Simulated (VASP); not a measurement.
# Ni (P6_3/mmc) in VASP: density of states with PBE

Aim: the density of states of Ni with PBE.

All numbers are computed with VASP 6.6.1; they aren't measurements. Logs are shortened: lines on timing, memory, paths and dates and some standing lists are left out, and cuts for length are marked.

### 1 The crystal as given

The structure is hexagonal, space group P6_3/mmc (No. 194). Conventional cell: a = 2.659 Å, b = 2.659 Å, c = 4.182 Å, α = 90.00°, β = 90.00°, γ = 120.00°. Around Ni (site symmetry -6m2) lie 12 Ni at 2.59 to 2.66 Å.

The cell was built by a generator and needn't be a form met in nature.

### 2 Density of states, PBE

POSCAR

```
Ni
1.0
    1.3297090000      2.3031230000      0.0000000000
   -1.3297090000      2.3031230000      0.0000000000
    0.0000000000      0.0000000000      4.1819820000
Ni
2
Direct
    0.3333000000      0.3334000000      0.2500000000
    0.6666000000      0.6667000000      0.7500000000
```

INCAR.step1

```
ALGO = Fast ; EDIFF = 1E-6
ENCUT = 520 ; GGA = PE
ISIF = 2 ; ISMEAR = -1
LASPH = T ; LCHARG = T
LMAXMIX = 4 ; LREAL = F
LWAVE = F ; NBANDS = 17
NELM = 100 ; PREC = Accurate
SIGMA = 0.1
```

KPOINTS.step1

```
k-points
0
Gamma
  14 14 8
```

INCAR.step2

```
ALGO = Fast ; EDIFF = 1E-6
ENCUT = 520 ; GGA = PE
ICHARG = 11 ; ISIF = 2
ISMEAR = -5 ; LASPH = T
LCHARG = F ; LMAXMIX = 4
LORBIT = 10 ; LREAL = F
LWAVE = F ; NEDOS = 1001
NELM = 100 ; PREC = Accurate
SIGMA = 0.1
```

KPOINTS.step2

```
k-points
0
Gamma
  21 21 12
```

Potentials or basis: VASP PAW PBE potentials, release 64 (Ni).

Run with:

```console
$ cat potpaw_PBE.64/Ni/POTCAR > POTCAR
$ cp INCAR.step1 INCAR
$ cp KPOINTS.step1 KPOINTS
$ mpirun -np 1 vasp_std > vasp.out
$ cp INCAR.step2 INCAR
$ cp KPOINTS.step2 KPOINTS
$ mpirun -np 1 vasp_std > vasp.out
```

OUTCAR:

```text
EDIFF = 1E-6
   ENCUT = 520
   GGA = PE
   ICHARG = 11
   ISIF = 2
   ISMEAR = -5
   LASPH = T
   LORBIT = 10
   LREAL = F
   NELM = 100
   PREC = Accurate

 ion  position               nearest neighbor table
   1  0.333  0.333  0.250-   2 2.59   2 2.59   2 2.59   2 2.59   2 2.59   2 2.59
   2  0.667  0.667  0.750-   1 2.59   1 2.59   1 2.59   1 2.59   1 2.59   1 2.59

  LATTYP: Found a hexagonal cell.
 ALAT       =     2.6594175260
 C/A-ratio  =     1.5725180266

  Lattice vectors:

 A1 = (   1.3297090000,  -2.3031230000,   0.0000000000)
 A2 = (   1.3297090000,   2.3031230000,   0.0000000000)
 A3 = (   0.0000000000,   0.0000000000,   4.1819820000)

Analysis of symmetry for initial positions (statically):
=====================================================================
 Subroutine PRICEL returns:
 Original cell was already a primitive cell.

 Routine SETGRP: Setting up the symmetry group for a
 hexagonal supercell.

 Subroutine GETGRP returns: Found  8 space group operations
 (whereof  2 operations were pure point group operations)
 out of a pool of 24 trial point group operations.

The static configuration has the point symmetry C_2 .
 The point group associated with its full space group is D_2h.

Analysis of symmetry for dynamics (positions and initial velocities):
=====================================================================
 Subroutine PRICEL returns:
 Original cell was already a primitive cell.

 Routine SETGRP: Setting up the symmetry group for a
 hexagonal supercell.

 Subroutine GETGRP returns: Found  8 space group operations
 (whereof  2 operations were pure point group operations)
 out of a pool of 24 trial point group operations.

The dynamic configuration has the point symmetry C_2 .
 The point group associated with its full space group is D_2h.

 Subroutine INISYM returns: Found  8 space group operations
 (whereof  2 operations are pure point group operations),
 and found     1 'primitive' translations

----------------------------------------------------------------------------------------

                                     Primitive cell

  volume of cell :      25.6145

  direct lattice vectors                    reciprocal lattice vectors
     1.329709000  2.303123000  0.000000000     0.376022122  0.217096525  0.000000000
    -1.329709000  2.303123000  0.000000000    -0.376022122  0.217096525  0.000000000
     0.000000000  0.000000000  4.181982000     0.000000000  0.000000000  0.239121067

  length of vectors
     2.659417526  2.659417526  4.181982000     0.434192973  0.434192973  0.239121067

  position of ions in fractional coordinates (direct lattice)
     0.333300000  0.333400000  0.250000000
     0.666600000  0.666700000  0.750000000

  ion indices of the primitive-cell ions
   primitive index   ion index
                 1           1
                 2           2

----------------------------------------------------------------------------------------

 KPOINTS: k-points

Automatic generation of k-mesh.
 Grid dimensions read from file:
 generate k-points for:   21   21   12

 Generating k-lattice:

  Cartesian coordinates                     Fractional coordinates (reciprocal lattice)
     0.017905815  0.010337930  0.000000000     0.047619048  0.000000000  0.000000000
    -0.017905815  0.010337930  0.000000000     0.000000000  0.047619048  0.000000000
     0.000000000  0.000000000  0.019926756     0.000000000  0.000000000  0.083333333

  Length of vectors
     0.020675856  0.020675856  0.019926756

  Shift w.r.t. Gamma in fractional coordinates (k-lattice)
     0.000000000  0.000000000  0.000000000

 TETIRR: Found   7938 inequivalent tetrahedra from    31752

 Subroutine IBZKPT returns following result:
 ===========================================

 Found    847 irreducible k-points:

 Following reciprocal coordinates:
            Coordinates               Weight
  0.000000  0.000000  0.000000      1.000000
  0.047619  0.000000  0.000000      4.000000
  0.047619  0.047619  0.000000      2.000000
  0.095238  0.000000  0.000000      4.000000
  0.095238  0.095238  0.000000      2.000000
  0.142857  0.000000  0.000000      4.000000
[... 16 lines left out ...]
 -0.047619  0.047619  0.000000      2.000000
  0.142857  0.047619  0.000000      4.000000
 [... further k-points ...]
   k-points           NKPTS =    847   k-points in BZ     NKDIM =    847   number of bands    NBANDS=     14
   number of dos      NEDOS =   1001   number of ions     NIONS =      2
   total plane-waves  NPLWV =  12800
   dimension x,y,z NGX =    20 NGY =   20 NGZ =   32
   dimension x,y,z NGXF=    40 NGYF=   40 NGZF=   64
   ions per type =               2
   NGX,Y,Z   is equivalent  to a cutoff of  12.50, 12.50, 12.72 a.u.
   NGXF,Y,Z  is equivalent  to a cutoff of  25.00, 25.00, 25.44 a.u.
 SYSTEM =  unknown system
   PREC   = accura    normal or accurate (medium, high low for compatibility)
   ISTART =      0    job   : 0-new  1-cont  2-samecut
   ICHARG =     11    charge: 1-file 2-atom 10-const
   ISPIN  =      1    spin polarized calculation?
   LNONCOLLINEAR =      F non collinear calculations
   LSORBIT =      F    spin-orbit coupling
   LASPH  =      T    aspherical Exc in radial PAW
   ENCUT  =  520.0 eV  38.22 Ry    6.18 a.u.   4.94  4.94  7.78*2*pi/ulx,y,z
   NELM   =    100;   NELMIN=  2; NELMDL=  0     # of ELM steps
   EDIFF  = 0.1E-05   stopping-criterion for ELM
   LREAL  =      F    real-space projection
   EDIFFG = 0.1E-04   stopping-criterion for IOM
   NSW    =      0    number of steps for IOM
   IBRION =     -1    ionic relax: 0-MD 1-quasi-New 2-CG
   NFREE  =      0    steps in history (QN), initial steepest desc. (CG)
   ISIF   =      2    stress and relaxation
   ISYM   =      2    0-nonsym 1-usesym 2-fastsym
   POTIM  = 0.5000    time-step for ionic-motion
   TEBEG  =    0.0;   TEEND  =   0.0 temperature during run
   PSTRESS=    0.0 pullay stress
   NELECT =      20.0000    total number of electrons
   NUPDOWN=      -1.0000    fix difference up-down
   EMIN   =  10.00;   EMAX   =-10.00  energy-range for DOS
   EFERMI =   0.00;   METHOD = LEGACY
   ISMEAR =    -5;   SIGMA  =   0.10  broadening in eV -4-tet -1-fermi 0-gaus
   EFERMI_NEDOS =   21; number of points for ismear=-14 and -15
   IALGO  =     68    algorithm
   IMIX   =      4    mixing-type and parameters
     AMIX     =   0.40;   BMIX     =  1.00
     AMIX_MAG =   1.60;   BMIX_MAG =  1.00
  volume/ion in A,a.u.               =      12.81        86.43
  Fermi-wavevector in a.u.,A,eV,Ry     =   1.507496  2.848755 30.919845  2.272544
  Thomas-Fermi vector in A             =   2.618074
   LORBIT       =     10    0 simple, 1 ext, 2 COOP (PROOUT), +10 PAW based schemes
   GGA     = PE    functional components
   LHFCALC =     F    Hartree Fock is set to
   AEXX    =    0.0000 exact exchange contribution
   IVDW    =     0    specifies the selected vdW correction
   LEPSILON=     F    determine dielectric tensor
   LRPA    =     F    only Hartree local field effects (RPA)
 non-spin polarized calculation
 RMM-DIIS sequential band-by-band and
 Fermi weights with tetrahedron method with Bloechl corrections
  energy-cutoff  :      520.00
  volume of cell :       25.61
 maximum number of plane-waves:       707

 number of electron      20.0000003 magnetization

 Free energy of the ion-electron system (eV)
  ---------------------------------------------------
  ext. energy  EPLUGINS =         0.00000000
  ---------------------------------------------------
  free energy    TOTEN  =       -10.43988739 eV

  energy without entropy =      -10.43988739  energy(sigma->0) =      -10.43988739

 E-fermi :   7.0598     XC(G=0): -12.3153

 val. band max:        7.0869552475   @ k =   0.1905   0.2381   0.5000
 cond. band min:       6.9436005827   @ k =   0.0000   0.0000   0.1667
 fundamental gap:     -0.1433546648
 Fermi energy:         7.0598338992

 k-point     1 :       0.0000    0.0000    0.0000
  band No.  band energies     occupation
      1      -0.6947      2.00000
      2       3.5495      2.00000
      3       5.6812      2.00000
      4       5.6813      2.00000
      5       5.7454      2.00000
      6       5.9279      2.00000
      7       5.9280      2.00000
      8       6.0806      2.00000
      9       6.0810      2.00000
     10       6.9512      2.00000
     11       6.9515      2.00000
     12       7.5689      0.00000
     13      12.5837      0.00000
     14      27.8684      0.00000

 k-point     2 :       0.0476    0.0000    0.0000
  band No.  band energies     occupation
      1      -0.6264      2.00000
      2       3.5887      2.00000
      3       5.6060      2.00000
      4       5.7075      2.00000
      5       5.8120      2.00000
      6       5.9153      2.00000
      7       5.9508      2.00000
      8       6.0549      2.00000
      9       6.0635      2.00000
     10       6.6510      2.00000
     11       6.9594      2.00000
     12       7.9497      0.00000
     13      12.6002      0.00000
     14      26.5746      0.00000
[... 343 lines left out ...]
      1      -0.4907      2.00000
      2       3.6645      2.00000
      3       5.5241      2.00000
      4       5.7601      2.00000
      5       5.8763      2.00000
      6       5.8903      2.00000
      7       5.9963      2.00000
      8       5.9982      2.00000
      9       6.0144      2.00000
     10       6.3746      2.00000
     11       6.9734      2.00000
     12       8.4111      0.00000
     13      12.6343      0.00000
     14      25.4350      0.00000

 k-point    24 :       0.1429    0.0476    0.0000
  band No.  band energies     occupation
      1      -0.2219      2.00000
      2       3.8054      2.00000
      3       5.4091      2.00000
      4       5.7660      2.00000
      5       5.8392      2.00000
      6       5.8667      2.00000
      7       5.9462      2.00000
      8       5.9639      2.00000
      9       6.0924      2.00000
     10       6.1860      2.00000
     11       6.9967      2.00000
     12       9.0600      0.00000
     13      12.7075      0.00000
     14      23.3820      0.00000

 [... further k-points ...]

------------------------ aborting loop because EDIFF is reached ----------------------------------------

  FORCE on cell =-STRESS in cart. coord.  units (eV):
  Direction    XX          YY          ZZ          XY          YZ          ZX
  --------------------------------------------------------------------------------------
  -------------------------------------------------------------------------------------
  Total       -3.6327557     -3.6314393     -2.8826167      0.0000000     -0.0000000      0.0000000
  in kB     -227.2274959   -227.1451568   -180.3065865      0.0000000     -0.0000000      0.0000000
  external PRESSURE =    -211.5597464 kB  Pullay stress =       0.0000000 kB

 VOLUME and BASIS-vectors are now :
 -----------------------------------------------------------------------------
  energy-cutoff  :      520.00
  volume of cell :       25.61
      direct lattice vectors                 reciprocal lattice vectors
     1.329709000  2.303123000  0.000000000     0.376022122  0.217096525  0.000000000
    -1.329709000  2.303123000  0.000000000    -0.376022122  0.217096525  0.000000000
     0.000000000  0.000000000  4.181982000     0.000000000  0.000000000  0.239121067

 POSITION                                       TOTAL-FORCE (eV/Angst)
 -----------------------------------------------------------------------------------
     -0.00013      1.53549      1.04550         0.000000      0.000144      0.000000
     -0.00013      3.07075      3.13649         0.000000     -0.000144      0.000000
 -----------------------------------------------------------------------------------
    total drift:                                0.000001     -0.000000     -0.000000

  FREE ENERGIE OF THE ION-ELECTRON SYSTEM (eV)
  ---------------------------------------------------
  free  energy   TOTEN  =       -10.4398873940 eV

  energy  without entropy=      -10.4398873940  energy(sigma->0) =      -10.43988739

 total charge

# of ion       s       p       d       tot
------------------------------------------
    1        0.429   0.363   8.281   9.074
    2        0.429   0.363   8.281   9.074
--------------------------------------------------
tot          0.859   0.727  16.562  18.148
```

Wall time 3.5 min (1 thread of Intel Xeon Platinum 8488C (Sapphire Rapids), shared host); peak memory 0.37 GiB.

What came out:

```
Valence electrons inside the program's atomic spheres : Ni 9.07
```

States per cell in windows of 1 eV (zero at the Fermi level; states under -8 eV left out):
| from (eV) | total | Ni1_d | Ni2_d | Ni1_p | Ni2_p | Ni1_s | Ni2_s |
| --- | --- | --- | --- | --- | --- | --- | --- |
| -8.0 | 0.07 | 0.00 | 0.00 | 0.00 | 0.00 | 0.02 | 0.02 |
| -7.0 | 0.20 | 0.00 | 0.00 | 0.01 | 0.01 | 0.05 | 0.05 |
| -6.0 | 0.30 | 0.01 | 0.01 | 0.02 | 0.02 | 0.07 | 0.07 |
| -5.0 | 0.48 | 0.04 | 0.04 | 0.03 | 0.03 | 0.09 | 0.09 |
| -4.0 | 1.49 | 0.39 | 0.39 | 0.06 | 0.06 | 0.13 | 0.13 |
| -3.0 | 4.24 | 1.71 | 1.71 | 0.10 | 0.10 | 0.05 | 0.05 |
| -2.0 | 6.80 | 3.05 | 3.05 | 0.11 | 0.11 | 0.02 | 0.02 |
| -1.0 | 6.74 | 3.23 | 3.23 | 0.04 | 0.04 | 0.01 | 0.01 |
| 0.0 | 1.66 | 0.72 | 0.72 | 0.04 | 0.04 | 0.03 | 0.03 |
| 1.0 | 0.69 | 0.18 | 0.18 | 0.07 | 0.07 | 0.03 | 0.03 |
| 2.0 | 0.56 | 0.11 | 0.11 | 0.08 | 0.08 | 0.03 | 0.03 |
| 3.0 | 0.55 | 0.09 | 0.09 | 0.08 | 0.08 | 0.03 | 0.03 |
| 4.0 | 0.37 | 0.06 | 0.06 | 0.06 | 0.06 | 0.02 | 0.02 |
| 5.0 | 0.20 | 0.03 | 0.03 | 0.03 | 0.03 | 0.01 | 0.01 |
| 6.0 | 0.74 | 0.11 | 0.11 | 0.07 | 0.07 | 0.10 | 0.10 |
| 7.0 | 0.71 | 0.10 | 0.10 | 0.09 | 0.09 | 0.07 | 0.07 |

Caveat: the run has no spin polarisation; tetrahedron occupations give inexact forces and stress in metals.
